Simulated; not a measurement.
CuCl (zincblende): gap against strain (isotropic on every length)

CuCl in the zincblende structure, relaxed with r2SCAN in a plane-wave code, then strained (isotropic on every length; changes of length per length, axes as in the cell below) with the atoms relaxed again within the symmetry that is left. Space group F-43m (No. 216), cubic; a = 5.358 Å in the conventional setting, 19.22 Å³ an atom. Around Cu lie 4 Cl at 2.32 Å; around Cl lie 4 Cu at 2.32 Å. Spin-unpolarised throughout; all numbers are computed.

```
Cu Cl
1.0
     0.00000    2.67876    2.67876
     2.67876    0.00000    2.67876
     2.67876    2.67876    0.00000
Cu Cl
1 1
Direct
  0.00000 0.00000 0.00000
  0.25000 0.25000 0.25000
```

Gaps are the least over each mesh (PBE 8×8×8, r2SCAN 8×8×8, HSE06 6×6×6 when unstrained) and the special points, which keep their unstrained names; stress is the change from the unstrained cell, compression positive.

```tsv
strain (%)	gap, PBE (eV)	gap, r2SCAN (eV)	gap, HSE06 (eV)	edges, HSE06	mean stress, r2SCAN (GPa)	energy rise, r2SCAN (meV/atom)
0.0	0.596	0.970	2.409	Γ	0.00	0.0
+4.25	0.387	0.740	2.278	Γ	-5.17	47.0
+4.95	0.361	0.711	2.264	Γ	-5.71	62.1
+5.97	0.325	0.672	2.245	Γ	-6.37	86.8
```

**Question.** Estimate the row for a strain of -3.72 %.

**Answer.**
```tsv
strain (%)	gap, PBE (eV)	gap, r2SCAN (eV)	gap, HSE06 (eV)	edges, HSE06	mean stress, r2SCAN (GPa)	energy rise, r2SCAN (meV/atom)
-3.72	0.847	1.247	2.587	Γ	+8.61	49.4
```

Between zero and the nearest strains the slope of the HSE06 gap against strain is -0.048 eV per percent for negative and -0.031 for positive strain.

The meshes of the hybrids are coarse, so their gaps aren't converged to the digits shown.

Wall time of the runs with 2 atoms in the input: PBE single point (4 runs), 0.72 to 1.7 s each on 4 threads; r2SCAN single point (5 runs), 1.3 to 4.2 s each on 2 to 4 threads; PBE band structure, 3.1 s on 2 threads; PBE relaxation, 6.2 s on 2 threads; r2SCAN relaxation, 12 s on 2 threads; HSE06 single point (5 runs), 20 to 53 s each on 2 to 4 threads. They ran on Arm Neoverse N1 or Arm Neoverse V1 (where recorded). Each time covers all that its run computed. Some hosts were shared with other jobs. The program was a development build.
